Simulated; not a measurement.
# AgAu (P4/mmm) in the unnamed code: notebook

Aim: see how the results for AgAu move with the level of theory and the settings. Levels: HSE06, HSE03, HSEsol. Tasks: band structure.

Everything below comes from runs of the unnamed code. Logs are shortened: lines on timing, memory, paths and dates and some standing lists are left out, and cuts for length are marked.

## 1. The structure

Symmetry: P4/mmm, No. 123, tetragonal system. Conventional cell: a = 3.057 Å, b = 3.057 Å, c = 4.295 Å, α = 90.00°, β = 90.00°, γ = 90.00°. Ag (site symmetry 4/mmm) is surrounded by 8 Au at 3.05 Å and 4 Ag at 3.06 Å. Au (site symmetry 4/mmm) is surrounded by 8 Ag at 3.05 Å and 4 Au at 3.06 Å.

The cell was built by a generator and needn't be a form met in nature.

## 2. Band structure, HSE06

Contents of input:

```
crystal:
  lattice:
    - [3.05738032, 0.0, 0.0]
    - [0.0, 3.05738032, 0.0]
    - [0.0, 0.0, 4.29529298]
  atoms:
    - { symbol: Ag, position: [0.0, 0.0, 0.0] }
    - { symbol: Au, position: [0.5, 0.5, 0.5] }
hamiltonian:
  xc: hse06
  pseudopotentials: { kind: paw }
kpoints:
  mp_grid: { grid: [5, 5, 3] }
  band_path:
    path:
      - [[0.0, 0.0, 0.0], [0.0, 0.5, 0.0], [0.5, 0.5, 0.0], [0.0, 0.0, 0.0], [0.0, 0.0, 0.5], [0.0, 0.5, 0.5], [0.5, 0.5, 0.5], [0.0, 0.0, 0.5]]
      - [[0.0, 0.5, 0.0], [0.0, 0.5, 0.5]]
      - [[0.5, 0.5, 0.0], [0.5, 0.5, 0.5]]
    npoints: 4
scf:
  occupations: { method: fermi_dirac, width: 0.05 }
  n_extra_bands: 6
output:
  forces: true
  stress: true
  eigenvalues: true
  fatbands: false
  write_density: true
  write_potential: true
  elf: true
  volumetric_format: npy
```

Potentials or basis: unnamed-code PAW.

What it wrote:

```text
Warning: output.stress: scf.convergence.dr2_threshold = 1e-7 eV (the SCF's general default) is looser than the 2e-10 eV advised for a printed stress (1e-10 eV for each atom of the cell: 2). What an SCF threshold leaves in a stress goes as its square root, and in the free energy as the threshold itself, and one threshold admits the most on a small cell: of the crystals measured, under no hybrid functional and no lock of the moments, on runs that ended without the residual-converged pass, on stresses that held no estimate of that error, the worst erred by over 100 MPa in a component at 1e-7 eV an atom and by under 5 at 1e-10. Set scf.convergence.dr2_threshold to 2e-10 eV or tighter. The threshold is an SCF's pass mark: one that does not reach it within its budget of iterations ends unconverged, or closes short of it on a stop that the run arms, and scf.convergence.dr2_threshold's page says what that costs each kind of run
Warning: output.stress: scf.exx.energy_threshold = 1e-6 eV is looser than the 2e-8 eV advised for a stress under a hybrid functional (1e-8 eV for each atom of the cell: 2). Every SCF of the exchange loop can meet its threshold on dr2 while the loop round them stops early: no threshold on dr2 bounds what that leaves in the stress. Set scf.exx.energy_threshold to 2e-8 eV or tighter. The threshold is the loop's pass mark: a loop that does not reach it within its budget of cycles ends unconverged, and scf.exx.energy_threshold's page has the law
scf.n_extra_bands = 6 over 19 filled bands (N_el = 38.0): the run solves 25 bands
GPUs: using 1 of 1 available (devices: 1).
Engine: dft, x86_64-unknown-linux-gnu
Pseudopotentials: kind: paw
Pseudopotential: Ag, paw, valence charge 19, recommended cutoff 420 eV (normal), Ag.paw
Pseudopotential: Au, paw, valence charge 19, recommended cutoff 420 eV (normal), Au.paw
Functional definition: HSE06
  parameter a = 0.25
  parameter omega = 0.11/bohr
  exchange = pbe_x - a*pbe_x_sr(omega) + a*exact_x_sr(omega)
  correlation = pbe_c
device memory: the entry about to start is reckoned to put 0.5 GiB on a device that reports 58.7 GiB free (of which the cap on the GPU budget leaves the run 18.0 GiB)
GPU FFT provider: cuFFT
GPU libraries: cuBLAS 13.8.2, cuFFT 12.4.0, cuSOLVER 12.3.4
Crystal: 2 atoms, lattice volume = 40.151 Å³
Basis set: ecut = 420 eV, 783 PW (Γ), exchange–correlation on 48×48×60 points (8 copies of the dense FFT grid, shifted against one another)
Bands: 25, of which v1, the nominal top of the filled ones, is band 19 counted from 1 (18 counted from 0)
Symmetry: 16 space group operations
Space group: P4/mmm (ITA 123), of the structure as read, at distance tolerance 3.4e-5 Å
k-points: 12 of 75
Non-local potential: Ag, projectors of the file, l = 0: 3, l = 1: 2, l = 2: 2, l = 3: 1
Non-local potential: Au, projectors of the file, l = 0: 3, l = 1: 2, l = 2: 2, l = 3: 1
PAW form: soft (Blöchl's): semilocal exchange-correlation on the pseudo side does not see the compensation charge
PAW frozen core: Ag, regenerated for the run's functional, and the local potential with it (the file was generated under x = pbe(κ = 0.804, μ = 0.2195149727645171), c = pbe(β = 0.06672455060314922))
PAW frozen core: Au, regenerated for the run's functional, and the local potential with it (the file was generated under x = pbe(κ = 0.804, μ = 0.2195149727645171), c = pbe(β = 0.06672455060314922))
PAW one-centre angular grid: Ag, 590 points (default); XC on 96 Gauss nodes
PAW one-centre angular grid: Au, 590 points (default); XC on 64 Gauss nodes
Initial density: superposition of atomic densities (neutral atoms: chi_scale 0, normalization atom), corrected by the library's trained network
Initial wavefunctions: pseudopotential atomic-orbital guess
GPU buffer pool allocated for 17280 grid points (all kernels)
GPU transforms: local potential and band sums: pruned to the plane-wave sphere, on 24×24×30
Functional: x = pbe(κ = 0.804, μ = 0.2195149727645171), c = pbe(β = 0.06672455060314922), warm-up for x = pbe(κ = 0.804, μ = 0.2195149727645171) + 0.25 (exact − pbe) at short range (hse, ω = 0.20786987370883472 Å⁻¹), c = pbe(β = 0.06672455060314922); HSE06 as pw.x's `hse` composes it (authors' and Libxc's form: `xc: wpbeh`)
SCF iter   1: F=—  HF=-20739.925295 eV  |F-HF|=—  |Δ(HF+E_count)|=         —  Δρ=4.08e-3  dr2=5.77e-3  ethr=1.77e-3  ⟨swp⟩=8.3  Hψ=1247  notcnv=0
preconditioner: auto → none  [insulator: Δε(μ)=0.878 eV  Ē_g=11.962 eV  σ=0.050 eV  W_gap=0.74  n_scr=14 (ndim 8)  ℏωp=27.5 eV  f_vac=0.000  D(μ)=0.87/eV (n_scr^D=2)]
iter 2 solved again at ethr=1.85e-7 eV; its pass at ethr=1.52e-5 eV (dr2=7.02e-5 eV) is discarded
SCF iter   2: F=—  HF=-20739.923875 eV  |F-HF|=—  |Δ(HF+E_count)|=   1.42e-3  Δρ=6.25e-4  dr2=6.99e-5  ethr=1.85e-7  ⟨swp⟩=3.2  Hψ=1327  notcnv=0  defer=2
SCF iter   3: F=—  HF=-20739.923922 eV  |F-HF|=—  |Δ(HF+E_count)|=   4.77e-5  Δρ=2.66e-4  dr2=8.77e-6  ethr=1.84e-7  ⟨swp⟩=3.2  Hψ=562  notcnv=0  defer=1
SCF iter   4: F=—  HF=-20739.923941 eV  |F-HF|=—  |Δ(HF+E_count)|=   1.84e-5  Δρ=5.68e-5  dr2=6.62e-7  ethr=2.31e-8  ⟨swp⟩=3.0  Hψ=664  notcnv=0
SCF iter   5: F=—  HF=-20739.923941 eV  |F-HF|=—  |Δ(HF+E_count)|=   3.09e-7  Δρ=1.07e-5  dr2=1.93e-8  ethr=1.74e-9  ⟨swp⟩=3.0  Hψ=653  notcnv=0
SCF iter   6: F=-20739.923941 eV  HF=-20739.923941 eV  |F-HF|=3.64e-12  |Δ(HF+E_count)|=   2.47e-8  Δρ=1.29e-6  dr2=3.77e-10  ethr=5.07e-11  ⟨swp⟩=3.0  Hψ=643  notcnv=0
SCF 1 converged in 6 iterations: F = -20739.923941 eV  dr2 = 3.77e-10
device memory: the entry about to start is reckoned to put 1.1 GiB on a device that reports 70.5 GiB free (of which the cap on the GPU budget leaves the run 18.0 GiB)
GPU FFT provider: cuFFT
GPU libraries: cuBLAS 13.8.2, cuFFT 12.4.0, cuSOLVER 12.3.4
Initial density: handed on by an earlier stage of this run
Initial wavefunctions: those handed on with the density
GPU buffer pool allocated for 17280 grid points (all kernels)
GPU transforms: local potential and band sums: pruned to the plane-wave sphere, on 24×24×30
Functional: x = pbe(κ = 0.804, μ = 0.2195149727645171) + 0.25 (exact − pbe) at short range (hse, ω = 0.20786987370883472 Å⁻¹), c = pbe(β = 0.06672455060314922); HSE06 as pw.x's `hse` composes it (authors' and Libxc's form: `xc: wpbeh`)
Exchange kernel: α = 0.2500, screened, ω = 0.2079 Å⁻¹, Wigner–Seitz truncation, v(0) = 1019.6280 eV·Å³, q-mesh 5×5×3, nearest image of the exchange supercell L = 12.89 Å, pair-density grid 15×15×20, without the augmentation charges, whose exchange is taken in its separable form by FFT convolution over the k-point mesh (sized by the pseudopotential files, 24×24×30 at the most), smooth part of the exact exchange by density-matrix convolution in up to 1.33 GiB of GPU memory as planned if the GPU has room (build and FFT work areas not counted)
Frozen-core exchange: fock
iter 1 solved again at ethr=2.65e-4 eV; its pass at ethr=1.00e-1 eV (dr2=1.01e-1 eV) is discarded
SCF iter   1: F=—  HF=-20746.110854 eV  |F-HF|=—  |Δ(HF+E_count)|=         —  Δρ=1.50e-2  dr2=1.02e-1  ethr=2.65e-4  ⟨swp⟩=3.2  Hψ=1226  notcnv=0
preconditioner: auto → none  [insulator: Δε(μ)=0.831 eV  Ē_g=13.943 eV  σ=0.050 eV  W_gap=0.51  n_scr=14 (ndim 8)  ℏωp=27.5 eV  f_vac=0.000  D(μ)=0.55/eV (n_scr^D=2)]
SCF iter   2: F=—  HF=-20746.088833 eV  |F-HF|=—  |Δ(HF+E_count)|=   2.20e-2  Δρ=5.13e-3  dr2=4.73e-3  ethr=2.59e-4  ⟨swp⟩=3.2  Hψ=803  notcnv=0
SCF iter   3: F=—  HF=-20746.087162 eV  |F-HF|=—  |Δ(HF+E_count)|=   1.67e-3  Δρ=2.01e-3  dr2=7.08e-4  ethr=1.21e-5  ⟨swp⟩=3.1  Hψ=652  notcnv=0
SCF iter   4: F=—  HF=-20746.087082 eV  |F-HF|=—  |Δ(HF+E_count)|=   8.06e-5  Δρ=5.36e-4  dr2=1.51e-4  ethr=1.60e-6  ⟨swp⟩=3.2  Hψ=604  notcnv=0
SCF iter   5: F=-20746.087040 eV  HF=-20746.087040 eV  |F-HF|=2.24e-7  |Δ(HF+E_count)|=   4.16e-5  Δρ=7.44e-5  dr2=1.62e-6  ethr=3.90e-7  ⟨swp⟩=3.1  Hψ=580  notcnv=0
SCF 2 stopped early in 5 iterations: F = -20746.087040 eV  dr2 = 1.62e-6
hybrid outer 1: dexx = +1.088e-2 eV, tail = 4.38e-5 eV
GPU FFT provider: cuFFT
GPU libraries: cuBLAS 13.8.2, cuFFT 12.4.0, cuSOLVER 12.3.4
GPU buffer pool allocated for 17280 grid points (all kernels)
GPU transforms: local potential and band sums: pruned to the plane-wave sphere, on 24×24×30
Exchange kernel: α = 0.2500, screened, ω = 0.2079 Å⁻¹, Wigner–Seitz truncation, v(0) = 1019.6280 eV·Å³, q-mesh 5×5×3, nearest image of the exchange supercell L = 12.89 Å, pair-density grid 15×15×20, without the augmentation charges, whose exchange is taken in its separable form by FFT convolution over the k-point mesh (sized by the pseudopotential files, 24×24×30 at the most), smooth part of the exact exchange by density-matrix convolution in up to 1.33 GiB of GPU memory as planned if the GPU has room (build and FFT work areas not counted)
Frozen-core exchange: fock
SCF iter   1: F=—  HF=-20746.087315 eV  |F-HF|=—  |Δ(HF+E_count)|=         —  Δρ=1.16e-4  dr2=4.78e-6  ethr=5.76e-7  ⟨swp⟩=4.7  Hψ=812  notcnv=0
preconditioner: auto → none  [insulator: Δε(μ)=0.843 eV  Ē_g=13.808 eV  σ=0.050 eV  W_gap=0.51  n_scr=14 (ndim 8)  ℏωp=27.5 eV  f_vac=0.000  D(μ)=0.55/eV (n_scr^D=2)]
SCF iter   2: F=—  HF=-20746.087314 eV  |F-HF|=—  |Δ(HF+E_count)|=   9.90e-7  Δρ=3.53e-5  dr2=3.82e-7  ethr=1.23e-8  ⟨swp⟩=3.3  Hψ=640  notcnv=0
SCF iter   3: F=—  HF=-20746.087314 eV  |F-HF|=—  |Δ(HF+E_count)|=   4.44e-8  Δρ=1.98e-5  dr2=4.03e-8  ethr=9.31e-10  ⟨swp⟩=4.0  Hψ=602  notcnv=0  defer=2
SCF iter   4: F=-20746.087314 eV  HF=-20746.087314 eV  |F-HF|=6.11e-10  |Δ(HF+E_count)|=   6.56e-9  Δρ=8.35e-6  dr2=7.19e-9  ethr=1.03e-10  ⟨swp⟩=4.3  Hψ=798  notcnv=0  defer=2
SCF 3 converged in 4 iterations: F = -20746.087314 eV  dr2 = 7.19e-9
  Residual-converged pass: ⟨swp⟩=2.0  Hψ=517  notcnv=0  max |occ|·‖R‖ = 1.8e-6 eV (tolerance 2.4e-6 eV)  dr2=7.18e-9  dr2_onsite=3.13e-9  max |Δocc| = 7.3e-15
hybrid outer 2: dexx = +5.776e-7 eV, tail = 4.49e-8 eV, Δε = 3.46e-3 eV (about 1.20e-4 eV left of the loop's levels)
device memory: the entry about to start is reckoned to put 0.4 GiB on a device that reports 70.5 GiB free (of which the cap on the GPU budget leaves the run 18.0 GiB)
NSCF: frozen V_eff on 39 k-points, pencils in batches of 32, up to order 112
hybrid SCF converged: 2 outer / 9 inner (+6 warm-up), last move |dexx| = 5.78e-7 eV, tail = 4.49e-8 eV
Stability not checked: this state was not tested for a lower state beside it, because the functional holds exact exchange (a hybrid, or Hartree-Fock), whose exchange loop this test does not read (fock_operator; see scf.lower_state_search)
Free energy (F): -20746.087314 eV
Frozen-core exchange: fock
Harris-Foulkes:  -20746.087314 eV  (|F-HF|=6.11e-10)
Internal energy: -20746.083294 eV  (E = F + TS)
E sigma→0 (E₀):  -20746.085304 eV
Entropy (-TS):   -0.004020 eV (-2.010 meV/atom)
Fermi energy:    14.509364 eV
--- Per-component energies (eV) ---
  E_band       = -655.933241
  E_kinetic    = 1131.200229
  E_local      = -4404.771615  (includes V_loc(G=0)·N_el)
  E_nonlocal   = 158.621124
  E_hartree    = 1923.160889
  E_xc         = -327.509731
  E_vxc        = -401.068536  (∫ρ·V_xc dr)
  E_exx        = -150.576895  (= α·E_x^exact, valence–valence)
  E_paw        = -13549.418752  (= ΣΔE_a)
  E_vpaw       = -685.082946  (= ΣTr[D̂ρ^β])
  E_aug_tail   = 0.001727  (compensation charges beyond the density's cutoff)
  E_ewald      = -5524.306381
  E_core_change = -2.483888  (= ΣΔE_core)
  E_smearing   = -0.004020  (= −TS)
  E_closure    = -0.000000  (closes the sum)
  Σ components = -20746.087314   (vs F -20746.087314, Δ=-3.64e-12)
--- Forces (eV/Å), atoms counted from 1 ---
  atom   1  Ag     0.00000000     0.00000000     0.00000000
  atom   2  Au     0.00000000     0.00000000     0.00000000
  max |Σ_I F_I| component: 3.16e-29 eV/Å
--- Stress (GPa, compression-positive) ---
      -10.866408       0.000000       0.000000
        0.000000     -10.866408       0.000000
        0.000000       0.000000      -9.400903
  P = ⅓ Tr σ = -10.3779 GPa (-103.779 kbar)
--- Band table (eV; the first three rows and the last of 12) ---
  k-point 0: bands = ["-94.4926", "-81.4530", "-44.7196", "-44.6524", "-44.6524", "-43.6051", "-43.6035", "-43.6035", "6.6759", "8.2317", "8.3269", "9.6843", "9.6843", "9.7819", "10.4898", "10.7472", "11.7845", "11.9167", "11.9167", "16.9705", "21.1829", "25.5260", "25.5260", "30.8555", "31.2705"]
  k-point 1: bands = ["-94.4926", "-81.4530", "-44.7164", "-44.6518", "-44.6518", "-43.6072", "-43.6037", "-43.6037", "7.7077", "8.6471", "8.6757", "9.4000", "10.0418", "10.0418", "10.4735", "10.5826", "11.3278", "11.3278", "11.6747", "12.7159", "27.0170", "27.4008", "27.4008", "30.8923", "31.0683"]
  k-point 2: bands = ["-94.4920", "-81.4520", "-44.7172", "-44.6769", "-44.6507", "-43.6216", "-43.6050", "-43.6026", "7.5026", "8.5047", "8.8069", "9.5168", "9.8676", "10.0173", "10.3239", "10.8768", "10.9645", "11.4069", "11.7470", "18.8032", "20.6907", "22.4459", "26.8523", "30.1994", "30.5125"]
  k-point 11: bands = ["-94.4896", "-81.4479", "-44.7138", "-44.7138", "-44.7095", "-43.6479", "-43.6477", "-43.6022", "8.6762", "8.9121", "8.9424", "9.1677", "10.1531", "10.2964", "10.6900", "11.1073", "11.3317", "12.0973", "16.3517", "19.6905", "19.9616", "21.8149", "23.1495", "23.8834", "25.4717"]
```

It took 20 s on 1 × NVIDIA H100 80GB HBM3 with 2 threads of AMD EPYC 7R13 (Zen 3), shared host; peak memory 1.7 GiB.

Results:

```
Free energy            : -20746.0873 eV
Pressure               : -10.4 GPa
Band gap on the k mesh : none (metal or under the smearing width)
```

Levels at the corners of the path, in eV from the Fermi level:
```tsv
point	band 15	band 16	band 17	band 18	band 19	band 20	band 21	band 22	band 23	band 24
Γ	-4.02	-3.76	-2.72	-2.59	-2.59	2.46	6.67	11.02	11.02	16.35
X	-4.47	-4.12	-3.75	-3.26	-0.36	-0.10	9.32	9.45	9.63	10.73
M	-2.72	-2.67	-2.67	-1.99	2.37	2.37	5.30	7.68	11.12	11.13
Γ	-4.02	-3.76	-2.72	-2.59	-2.59	2.46	6.67	11.02	11.02	16.35
Z	-3.89	-3.70	-3.48	-3.47	-3.47	-2.88	14.57	14.57	15.24	15.24
R	-3.28	-2.93	-2.72	-2.56	0.40	0.51	2.55	4.67	15.63	15.66
A	-4.10	-3.35	-3.33	-1.99	5.32	6.24	6.24	7.22	7.22	7.30
Z	-3.89	-3.70	-3.48	-3.47	-3.47	-2.88	14.57	14.57	15.24	15.24
X	-4.47	-4.12	-3.75	-3.26	-0.36	-0.10	9.32	9.45	9.63	10.73
R	-3.28	-2.93	-2.72	-2.56	0.40	0.51	2.55	4.67	15.63	15.66
M	-2.72	-2.67	-2.67	-1.99	2.37	2.37	5.30	7.68	11.12	11.13
A	-4.10	-3.35	-3.33	-1.99	5.32	6.24	6.24	7.22	7.22	7.30
```

Caveat: the k mesh is coarse (spacing up to 0.49 Å⁻¹), so the values aren't converged, least of all with exact exchange; spin-orbit coupling is left out, which moves the levels of the heavy elements; the PAW data sets come from PBE, with cores solved anew for the run's functional, which leaves a small shift of forces and pressure; the thresholds are loose for stress.

## 3. Band structure, HSE03

input: that of step 2 with these lines changed.

```diff
@@ -9,3 +9,3 @@
 hamiltonian:
-  xc: hse06
+  xc: { exchange: pbe, correlation: pbe, exx: { coeff: 0.25, omega: 0.3 } }
   pseudopotentials: { kind: paw }
@@ -27,5 +27 @@
   fatbands: false
-  write_density: true
-  write_potential: true
-  elf: true
-  volumetric_format: npy
```

Potentials or basis: unnamed-code PAW.

It took 29 s on 1 × NVIDIA H100 80GB HBM3 with 2 threads of AMD EPYC 7R13 (Zen 3), shared host; peak memory 1.7 GiB.

It converged, with:

| Property | Result |
| --- | --- |
| Free energy | -20746.0536 eV |
| Pressure | -10.2 GPa |
| Band gap on the k mesh | none (metal or under the smearing width) |

Stress tensor (GPa, compression positive):
```
-10.63   0.00   0.00
  0.00 -10.63   0.00
  0.00   0.00  -9.23
```

Levels at the corners of the path, in eV from the Fermi level:
| point | band 17 | band 18 | band 19 | band 20 | band 21 | band 22 |
| --- | --- | --- | --- | --- | --- | --- |
| Γ | -2.59 | -2.46 | -2.46 | 2.41 | 6.54 | 10.87 |
| X | -3.60 | -3.12 | -0.34 | -0.09 | 9.17 | 9.30 |
| M | -2.54 | -1.87 | 2.31 | 2.31 | 5.17 | 7.53 |
| Γ | -2.59 | -2.46 | -2.46 | 2.41 | 6.54 | 10.87 |
| Z | -3.36 | -3.33 | -3.33 | -2.73 | 14.41 | 14.41 |
| R | -2.59 | -2.43 | 0.41 | 0.50 | 2.48 | 4.55 |
| A | -3.20 | -1.87 | 5.17 | 6.12 | 6.12 | 7.08 |
| Z | -3.36 | -3.33 | -3.33 | -2.73 | 14.41 | 14.41 |
| X | -3.60 | -3.12 | -0.34 | -0.09 | 9.17 | 9.30 |
| R | -2.59 | -2.43 | 0.41 | 0.50 | 2.48 | 4.55 |
| M | -2.54 | -1.87 | 2.31 | 2.31 | 5.17 | 7.53 |
| A | -3.20 | -1.87 | 5.17 | 6.12 | 6.12 | 7.08 |

Caveat: the k mesh is coarse (spacing up to 0.49 Å⁻¹), so the values aren't converged, least of all with exact exchange; spin-orbit coupling is left out, which moves the levels of the heavy elements; the PAW data sets come from PBE, with cores solved anew for the run's functional, which leaves a small shift of forces and pressure; the thresholds are loose for stress.

## 4. Band structure, HSEsol

input: that of step 3 with these lines changed.

```diff
@@ -9,3 +9,6 @@
 hamiltonian:
-  xc: { exchange: pbe, correlation: pbe, exx: { coeff: 0.25, omega: 0.3 } }
+  xc:
+    exchange: hjs_pbesol
+    correlation: pbesol
+    exx: { coeff: 0.25, omega: 0.207 }
   pseudopotentials: { kind: paw }
```

It took 44 s on 1 × NVIDIA H100 80GB HBM3 with 2 threads of AMD EPYC 7R13 (Zen 3), shared host; peak memory 1.8 GiB.

The run converged. Its results:

| Property | Result |
| --- | --- |
| Free energy | -20590.5296 eV |
| Pressure | -14.4 GPa |
| Band gap on the k mesh | none (metal or under the smearing width) |

Stress tensor (GPa, compression positive):
```
-14.90   0.00   0.00
  0.00 -14.90   0.00
  0.00   0.00 -13.44
```

Levels at the corners of the path, in eV from the Fermi level:
```
point  band 15  band 16  band 17  band 18  band 19  band 20  band 21  band 22  band 23  band 24
    Γ    -3.95    -3.70    -2.66    -2.53    -2.53     2.45     6.68    11.00    11.00    16.36
    X    -4.40    -4.05    -3.69    -3.21    -0.34    -0.07     9.32     9.47     9.62    10.72
    M    -2.66    -2.60    -2.60    -1.93     2.36     2.36     5.32     7.67    11.10    11.11
    Γ    -3.95    -3.70    -2.66    -2.53    -2.53     2.45     6.68    11.00    11.00    16.36
    Z    -3.82    -3.66    -3.48    -3.42    -3.42    -2.82    14.58    14.58    15.23    15.23
    R    -3.21    -2.87    -2.66    -2.49     0.40     0.50     2.59     4.67    15.64    15.67
    A    -4.03    -3.30    -3.26    -1.93     5.33     6.25     6.25     7.21     7.21     7.27
    Z    -3.82    -3.66    -3.48    -3.42    -3.42    -2.82    14.58    14.58    15.23    15.23
    X    -4.40    -4.05    -3.69    -3.21    -0.34    -0.07     9.32     9.47     9.62    10.72
    R    -3.21    -2.87    -2.66    -2.49     0.40     0.50     2.59     4.67    15.64    15.67
    M    -2.66    -2.60    -2.60    -1.93     2.36     2.36     5.32     7.67    11.10    11.11
    A    -4.03    -3.30    -3.26    -1.93     5.33     6.25     6.25     7.21     7.21     7.27
```

Caveat: the k mesh is coarse (spacing up to 0.49 Å⁻¹), so the values aren't converged, least of all with exact exchange; spin-orbit coupling is left out, which moves the levels of the heavy elements; the PAW data sets come from PBE, with cores solved anew for the run's functional, which leaves a small shift of forces and pressure; the thresholds are loose for stress.

## 5. Overview

| level | gap on the mesh (eV) | pressure (GPa) |
| --- | --- | --- |
| HSE06 | none | -10.4 |
| HSE03 | none | -10.2 |
| HSEsol | none | -14.4 |

Alike in all rows: task band structure; potentials or basis unnamed-code PAW; no spin polarisation; cell as given; k mesh 5 × 5 × 3; cutoff (eV) 420; smearing fermi-dirac 0.05 eV; the mesh is coarse, so values aren't converged.

Caveats: all runs use coarse meshes; spin-orbit coupling is left out, which moves the levels of the heavy elements; the PAW data sets come from PBE, with cores solved anew for the run's functional, which leaves a small shift of forces and pressure; the thresholds are loose for stress.

Absolute energies hang on the potentials; compare differences alone.
